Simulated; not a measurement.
**CsMnCl3: predicting SCF behaviour**

The cell (15 atoms) is CsMnCl3 as a thin unrelaxed slab with vacuum.

```yaml
crystal:
  lattice:
    - [7.30371, 0.00000, 0.00000]
    - [-3.62264, 9.31257, 0.00000]
    - [0.00000, 0.00000, 17.28083]
  atoms:
    - { symbol: Cs, position: [0.46244, 0.63655, 0.18008] }
    - { symbol: Cs, position: [0.80961, 0.33376, 0.00681] }
    - { symbol: Cl, position: [0.63904, 0.54057, 0.35404] }
    - { symbol: Cl, position: [0.12219, 0.51519, 0.34517] }
    - { symbol: Cl, position: [0.93671, 0.60545, 0.17302] }
    - { symbol: Cl, position: [0.01180, 0.25842, 0.19450] }
    - { symbol: Cl, position: [0.32511, 0.31296, 0.00519] }
    - { symbol: Cl, position: [0.51929, 0.25256, 0.20214] }
    - { symbol: Cs, position: [0.09301, 0.95815, 0.08814] }
    - { symbol: Mn, position: [0.59581, 0.02319, 0.22714] }
    - { symbol: Mn, position: [0.01897, 0.75338, 0.31495] }
    - { symbol: Mn, position: [0.78744, 0.39076, 0.28560] }
    - { symbol: Cl, position: [0.87810, 0.90843, 0.28401] }
    - { symbol: Cl, position: [0.61321, 0.95447, 0.12056] }
    - { symbol: Cl, position: [0.31152, 0.86187, 0.28224] }
```

Numbers behind element symbols give the atom's place in this list.

These are results of a development build ahead of 0.2.0, DFT, PBE, PAW, plane waves, scalar-relativistic, not measurements.

* Plane-wave cutoff: 420 eV
* k-point mesh: 3×2×1 (Γ-centred)
* Occupations: Gaussian smearing, 0.03 eV
* Valence electrons: 135
* Spin: off

The starting density is a sum of atomic densities corrected by a trained network, so it is already close to self-consistency.

Default run: converged in 25 iterations, without spin polarisation. The search for lower states is off, and runs that name a mixer don't switch to direct minimisation.

(1) Change to fixed occupations (limit 60 iterations). Does it converge, and to what?

(2) Change to cold smearing, width 0.3 eV (limit 60 iterations). Does it converge, and to what?

(3) Outcome with Methfessel–Paxton smearing, width 0.15 eV (limit 60 iterations)?

(4) Change to 1 band beyond the filled ones (limit 60 iterations). Does it converge, and to what?

(5) Rank these settings by the iterations they needed, fewest first.
A. Anderson, β 0.02, history 12, no preconditioner
B. direct minimisation
C. default SCF settings
D. 1 band beyond the filled ones

Results:

(1) Input refused. inconsistent input (scf.occupations.method, magnetization): a σ = 0 step fill (method: fixed, or a smearing width below the step floor) cannot realise an odd electron count (135) without a locked total moment — the per-k integer fill puts the same N_el/2 bands in each spin channel; [...]

(2) Converged in 23 iterations: free energy shifted by -3.5 meV/atom, zero-width estimate shifted by +1.6 meV/atom, forces change by up to 0.218 eV/Å.

(3) Converged in 30 iterations: free energy shifted by +0.4 meV/atom, zero-width estimate shifted by +0.5 meV/atom, forces change by up to 0.055 eV/Å.

(4) Converged in 26 iterations: the same free energy.

(5) B (10), C (25), D (26), A (33).

Timing: 6 of the runs behind this (inputs of 15 atoms) took 31 s to 3.7 min of wall time each (median 42 s), on 2 threads (processor not recorded). Launch command: `dft run input.yaml --threads 2 --pin off --max-ram 5120MiB --backend cpu --events-out ev --progress --plain --runs-dir out`.
